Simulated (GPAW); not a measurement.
Write an ASE script for GPAW 26.7.0 that does the following.

- Task: single point
- Functional: PBE
- Potentials or basis: GPAW PAW data sets (gpaw-data 1.2.1)
- Cutoff: 600 eV
- Basis: pw
- k mesh: 10 × 10 × 10
- Occupations: fermi-dirac, width 0.05 eV
- Spin: no spin polarisation
- Maxiter: 150

The system is AlCu.

```xyz
2
Lattice="0.0000 2.3019 2.2568 2.3019 0.0000 2.2568 2.3019 2.3019 0.0000" Properties=species:S:1:pos:R:3 pbc="T T T"
Al    3.4529    3.4529    3.3852
Cu    0.0000    0.0000    0.0000
```

The cell was built by a generator and needn't be a form met in nature.

The cell isn't the ideal one: strain = 0.02.

The input as run:

run.py

```python
from ase import Atoms
from ase.dft.bandgap import bandgap
from ase.io import write
from ase.units import GPa
from gpaw import GPAW, PW

atoms = Atoms(['Al', 'Cu'],
              cell=[[0.0, 2.3019026256, 2.25676728],
                    [2.3019026256, 0.0, 2.25676728],
                    [2.3019026256, 2.3019026256, 0.0]],
              scaled_positions=[[0.75, 0.75, 0.75],
                                [0.0, 0.0, 0.0]],
              pbc=True)

calc = GPAW(mode=PW(600),
            xc='PBE',
            kpts={'size': (10, 10, 10), 'gamma': True},
            occupations={'name': 'fermi-dirac', 'width': 0.05},
            nbands=17,
            convergence={'density': 1e-05, 'energy': 1e-05},
            maxiter=150,
            txt='gpaw.txt')
atoms.calc = calc
energy = atoms.get_potential_energy()
forces = atoms.get_forces()
stress = atoms.get_stress()
calc.write('gs.gpw')
write('result.traj', atoms)
print(f'Energy: {energy:.6f} eV')
print('Forces (eV/A):')
print(forces.round(4))
print('Stress (GPa):', (stress / GPa).round(3))
print('Fermi level:', round(calc.get_fermi_level(), 4), 'eV')
print(f'Gap: {bandgap(calc)[0]:.4f} eV, direct: {bandgap(calc, direct=True)[0]:.4f} eV')
```

Potentials or basis: GPAW PAW data sets (gpaw-data 1.2.1), pw.

The run is started by

```sh
$ OMP_NUM_THREADS=1 python run.py
```

Results of the run:

The pressure is 100.9 GPa and the band gap on the k mesh is none (metal or under the smearing width).

Caveat: with these Cu and Au data sets, volumes or pressures lay over 1.5 % or 2 GPa off other programs in two to four cells of ten; the density grid can change from cell to cell, which puts small steps into energies and stress; the cell as given lies far from equilibrium.

Wall time 24 s on 1 thread of Arm Neoverse V2 (shared host), peak memory 0.17 GiB.
